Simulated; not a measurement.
# LiNiN, single run

The input file (plane waves):

```yaml
crystal:
  lattice:
    - [3.58451561, 6.2780575, 0.02824952]
    - [-3.59317623, 6.28305771, -0.00896675]
    - [0.07011451, 0.02097407, 13.59305117]
  atoms:
    - { symbol: Ni, position: [0.64715, 0.689755, 0.99837], spin: 0.5 }
    - { symbol: Ni, position: [0.699186, 0.66965, 0.466481], spin: -0.4 }
    - { symbol: "N", position: [0.665819, 0.577934, 0.260049] }
    - { symbol: "N", position: [0.78525, 0.672456, 0.732224] }
    - { symbol: Li, position: [0.969498, 0.031132, 0.25957] }
    - { symbol: Li, position: [0.031545, 0.979255, 0.751651] }
kpoints:
  mp_grid: { grid: [6, 6, 3], shift: [0.0, 0.5, 0.5] }
magnetization:
  spin_polarized: true
scf:
  occupations: { method: cold, width: 0.0259 }
  max_iter: 100
hamiltonian:
  pseudopotentials: { kind: paw }
  xc: pbe
basis:
  ecutwfc: 420
output:
  forces: true
  stress: true
  eigenvalues: true
```

Run with:

```bash
dft run input.yaml --threads 1 --pin off --max-ram 2560MiB --backend cpu --events-out ev --progress --plain --runs-dir out
```

Origin of the cell: a strained cell with displaced atoms, so it need not be a known compound.

Output (shortened):

```
SCF iter   1: F=—  HF=-12835.111098 eV  Δρ=7.51e-2  dr2=1.65e2  dr2_m=7.57e-1  M=-0.019 μB ∫|m|=0.079 μB
SCF iter   2: F=—  HF=-12846.750446 eV  Δρ=6.00e-2  dr2=7.90e1  dr2_m=6.95e0  M=-0.485 μB ∫|m|=3.839 μB  defer=108
SCF iter   3: F=—  HF=-12834.899493 eV  Δρ=2.52e-2  dr2=1.27e1  dr2_m=2.12e0  M=-0.342 μB ∫|m|=2.850 μB  defer=108
SCF iter   4: F=—  HF=-12842.974556 eV  Δρ=4.43e-2  dr2=1.39e2  dr2_m=7.26e-1  M=0.187 μB ∫|m|=2.149 μB  defer=95  recentre
[… 21 lines left out …]
SCF iter  26: F=—  HF=-12836.499602 eV  Δρ=8.09e-3  dr2=4.88e-1  dr2_m=2.19e-1  M=0.622 μB ∫|m|=7.623 μB  defer=108
SCF iter  27: F=—  HF=-12836.515902 eV  Δρ=5.22e-3  dr2=1.25e-1  dr2_m=1.08e-1  M=0.388 μB ∫|m|=7.653 μB  defer=108
SCF iter  28: F=—  HF=-12836.618827 eV  Δρ=4.27e-3  dr2=1.35e-1  dr2_m=5.18e-2  M=0.501 μB ∫|m|=7.849 μB  defer=108
SCF iter  29: F=—  HF=-12836.603573 eV  Δρ=2.80e-3  dr2=6.77e-2  dr2_m=2.03e-2  M=0.515 μB ∫|m|=7.934 μB  defer=108
Error: SIGTERM received: cancelled by the caller after 29 completed SCF iterations
```

Q: Why did it fail?

A: It holds a lattice typed in bohr: `crystal.lattice` scaled. The run was cut off at its time limit.

Time: 8.5 min on 1 thread of Intel(R) Xeon(R) Platinum 8488C (Sapphire Rapids) (shared host), peak memory 1.9 GiB, from the program's own first density.
